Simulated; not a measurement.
# A decomposition energy, worked out: RbCaH3

These are results of DFT PBE, scalar-relativistic, plane waves, PAW, not measurements. Settings: cutoff 420 eV, Γ-centred meshes spaced at most about 0.3 Å⁻¹ (2π included), Gaussian smearing. No spin polarisation.

Energies over the elements count from the elements' standard structures at the same level (H₂ as a molecule), with no fitted energy shifts.

All energies are static (0 K, no zero-point motion). With hydrogen, zero-point motion can shift formation energies by some tens of meV/atom.

A trial structure of RbCaH3 (reached from: RbCaH3 type (Pm-3m) distorted into a subgroup, changed on relaxing; relaxed: space group Pm-3m (No. 221), a = 4.538 Å) has a formation energy of -0.385 eV/atom. At its composition the lowest mixture among the elements and 4 reference phases computed alike (others may be missing) consists of these:

| phase | source | ΔE_f (eV/atom) |
| --- | --- | --- |
| CaH2 (Pnma) | Materials Project | -0.564 |
| RbH (Fm-3m) | Materials Project | -0.160 |

Q: Write the balanced decomposition and find its energy per atom, per formula unit and per mole of formula units.

A: Balancing Rb, Ca and H gives RbCaH3 → CaH2 + RbH. The left side holds 5 atoms, and the products take 3/5 (CaH2) and 2/5 (RbH) of them. The mixture therefore lies at 3/5 × (-0.564) + 2/5 × (-0.160) = -0.402 eV/atom. The reaction energy is -0.402 − (-0.385) = -0.017 eV/atom. Times 5 atoms that is -0.085 eV per RbCaH3, and times 96.485 it is -8 kJ per mole of RbCaH3. Decomposition is downhill, so the trial structure is unstable against this mixture. A margin this small is within the errors of the functional.
